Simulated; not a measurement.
# Screening candidate structures of Zn₂B₃

The calculation used DFT PBE, scalar-relativistic, plane waves, PAW. The screen uses 420 eV, coarse Γ-centred meshes (up to 0.6 Å⁻¹ on the start cell), Gaussian smearing of 0.2 eV, tolerances of 0.08 eV/Å and 0.8 GPa and 16 steps at most, with the symmetry of each start kept. No spin polarisation. Energies are free energies per atom, good to about 0.1 eV/atom between metallic cells, end volumes are rough, and groups of ends are read at 0.1 Å.

The candidates are structure types from databases with the species swapped and random cells on Wyckoff sites, with guessed sizes.

| # | made from | sites | V start (Å³/atom) |
| --- | --- | --- | --- |
| 1 | random sites (Pmmn) | Zn 4e; B 4f, 2b | 11.4 |
| 2 | Al2Ni3 cell (P4/mmm) | Zn 2h, 2h; B 2g, 2g, 1b, 1c | 9.8 |
| 3 | random sites (R3m) | Zn 3a, 3a; B 9b | 12.0 |
| 4 | K2Au3 cell (Immm) | Zn 4j; B 2a, 4h | 10.7 |
| 5 | random sites (I4/mcm) | Zn 8h; B 8f, 4a | 11.0 |
| 6 | Er3Ru2 cell (P6_3/m) | Zn 2c, 2b; B 6h | 11.9 |
| 7 | Sr2Pb3 cell (P4/mbm) | Zn 4g; B 4h, 2b | 11.7 |
| 8 | random sites (P4/mmm) | Zn 2h; B 1b, 2e | 10.3 |
| 9 | random sites (P31m) | Zn 2b; B 3c | 10.8 |
| 10 | random sites (Cmcm) | Zn 8g; B 8e, 4a | 10.0 |
| 11 | random sites (F-43m) | Zn 16e; B 24f | 12.5 |
| 12 | random sites (P6/mmm) | Zn 2d, 2e; B 3f, 3g | 12.4 |
| 13 | random sites (Immm) | Zn 2a, 2c; B 4i, 2b | 11.1 |
| 14 | random sites (P-62m) | Zn 2d; B 3g | 12.6 |
| 15 | Nb3Au2 cell (I4/mmm) | Zn 4e; B 4e, 2a | 10.2 |
| 16 | random sites (P-6m2) | Zn 1a, 1e; B 2i, 1b | 10.4 |
| 17 | Bi2Te3 cell (R3m) | Zn 3a, 3a; B 3a, 3a, 3a | 10.6 |
| 18 | Li3Al2 cell (R-3m) | Zn 6c; B 6c, 3a | 12.9 |
| 19 | random sites (P6_3/mmc) | Zn 4f; B 2a, 2b, 2c | 11.3 |
| 20 | Zn3P2 cell (Pn-3m) | Zn 4b; B 6d | 11.4 |
| 21 | Fe3Ge2 cell (P-6m2) | Zn 1f, 1c; B 2g, 1e | 9.9 |
| 22 | random sites (Pm-3m) | Zn 1b, 1a; B 3d | 10.1 |
| 23 | random sites (P6_3/mmc) | Zn 4f; B 2c, 2d, 2b | 10.3 |
| 24 | random sites (Pmmn) | Zn 4c; B 4e, 2b | 10.9 |
| 25 | random sites (R-3m) | Zn 6c; B 9d | 10.8 |
| 26 | Nb3Ga2 cell (P4/mbm) | Zn 4g; B 4h, 2a | 10.3 |
| 27 | random sites (Amm2) | Zn 4c; B 4e, 2a | 12.5 |

Task: What does the screen give?

Result: The lowest end has space group Immm (No. 71) and 10.7 Å³/atom; only candidate 4 reaches it. The lowest start before relaxing, candidate 10, ends 0.39 eV/atom higher, so unrelaxed energies would have misled.

```
 #  E start (eV/atom)  E end (eV/atom)  end group  V end (Å³/atom)       finished  same end as
 4               0.67             0.00       Immm             10.7            yes            -
25               0.77             0.15       R-3m             11.0  stopped early            -
 1               1.66             0.17       Pmmn             11.3  stopped early            -
17               1.12             0.21       R-3m             10.5            yes            -
 5               3.38             0.33     I4/mcm             15.0            yes            -
24               3.13             0.35       Pmmn             10.9  stopped early            -
 7               0.90             0.35     P4/mbm             10.1            yes            -
27               1.29             0.36       Amm2             10.8  stopped early            -
10               0.61             0.39       Cmmm             11.6            yes            -
 8               0.85             0.48     P4/mmm             13.4            yes            -
23               3.28             0.50   P6_3/mmc             10.6  stopped early            -
 3               0.67             0.51        R3m             12.2            yes            -
 9               3.50             0.52      P-62m              9.6  stopped early            -
 6               1.66             0.52   P6_3/mmc             10.7            yes            -
14               2.59             0.58      P-62m             19.9            yes            -
15               1.32             0.64     I4/mmm              9.9            yes            -
19               0.78             0.68   P6_3/mmc             11.7            yes            -
11               4.33             0.78      F-43m             22.6            yes            -
18               1.45             0.78       R-3m             10.7            yes            -
21               1.06             0.82      P-6m2             11.0            yes            -
 2               1.18             0.86     P4/mmm              9.9            yes            -
26               1.52             0.92     P4/mbm             11.2            yes            -
20               0.95             0.95      Pn-3m             11.4            yes            -
16               1.71             1.05      P-6m2             13.8            yes            -
12               3.31             1.25     P6/mmm             16.5            yes            -
13               2.99             1.39     I4/mmm             13.9            yes            -
22               1.87             1.54      Pm-3m             13.4            yes            -
```

Energies count from the lowest end; groups are read at 0.1 Å. Cells stopped early, at the step cap or the time limit, are upper bounds. Ends are matched loosely, so a merged end can be a slightly distorted copy, and ends listed apart can be strained forms of one structure.

The runs shown took about 26 CPU minutes on Arm Neoverse V1, a shared host. Some structure types and database cells were kept out of the candidates from the start, so a known form may be missing.
